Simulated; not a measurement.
Method: DFT PBE, scalar-relativistic, plane waves, PAW. All cells share a 420 eV cutoff and Γ-centred k meshes spaced at most about 0.3 Å⁻¹ (about 0.25 or finer for metals, 2π included). No spin polarisation in the final relaxations.

Temperature and zero-point effects are left out.

Compare these two cells of LuHf2O2, each relaxed at this level.

A.

```
Lu Hf O
1.0
     3.41771    0.00000    0.00000
    -1.70886    2.95983    0.00000
     0.00000    0.00000    8.89485
Lu Hf O
1 2 2
Direct
  0.00000 0.00000 0.00000
  0.66667 0.33333 0.68170
  0.33333 0.66667 0.31830
  0.66667 0.33333 0.40330
  0.33333 0.66667 0.59670
```

B.

```
Lu Hf O
1.0
     3.26141   -4.54728    0.00000
     3.26141    4.54728    0.00000
     0.00000    0.00000    2.94441
Lu Hf O
1 2 2
Direct
  0.00000 0.00000 0.00000
  0.65352 0.34648 0.50000
  0.34648 0.65352 0.50000
  0.67265 0.67265 0.00000
  0.32735 0.32735 0.00000
```

Question: Which form is favoured at zero pressure, and by what margin per atom?

Answer: A is lower, by 0.31 eV/atom. A has space group P-3m1 (No. 164), 18.0 Å³/atom and no gap on its mesh; B has space group Cmmm (No. 65), 17.5 Å³/atom and no gap. Counting O atoms around Hf and Lu (those within 1.25 times the shortest such distance or 1.15 times the sum of covalent radii; a plus sign parts nearer from farther groups; the shortest distance is added where it is long for a bond), A has Lu 6 from 4.1 Å, Hf 3+1 and B has Lu 2, Hf 4. The lower one is the more open, so pressure narrows the difference. In A, around Lu lie 6 Lu at 3.42 Å and 6 Hf at 3.45 Å; around Hf lie 3 O at 2.11 Å, 1 O at 2.48 Å, 6 Hf at 3.42 Å and 3 Lu at 3.45 Å; around O lie 3 Hf at 2.11 Å, 1 Hf at 2.48 Å and 3 O at 2.62 Å. In B, Lu is surrounded by 2 O at 2.14 Å, 2 Lu at 2.94 Å, 4 Hf at 3.48 Å, 4 O at 3.64 Å and 8 Hf at 3.84 Å; around Hf lie 4 O at 2.32 Å, 3 Hf at 2.79–2.94 Å, 2 Lu at 3.48 Å, 2 Hf at 3.70 Å and 4 Lu at 3.84 Å; O has 1 Lu at 2.14 Å, 1 O at 2.25 Å and 4 Hf at 2.32 Å. Both come from invented guesses. A third cell relaxed alike, in Cmmm, lies 79 meV/atom below the lower of the two.

Spin–orbit coupling, which can matter for Hf, is left out. In P-3m1, Cmmm an odd number of electrons in the primitive cell allows no gap without spin; a larger cell or a magnetic state could open one. A magnetic state wasn't ruled out in cells without spin, among them P-3m1. Cells relaxed within their symmetry can be saddle points.

Cost: 3 of the runs behind this (PBE cell relaxation; inputs of 5 atoms) took 2.9 to 6.7 min of wall time each, on one thread of Intel Xeon Platinum 8259CL (Skylake/Cascade Lake). Launch command: `dft run input.yaml --threads 1 --pin off --max-ram 2560MiB --backend cpu --events-out ev --progress --plain --runs-dir out`. The hosts were shared, so the times are rough. The program was a development build.
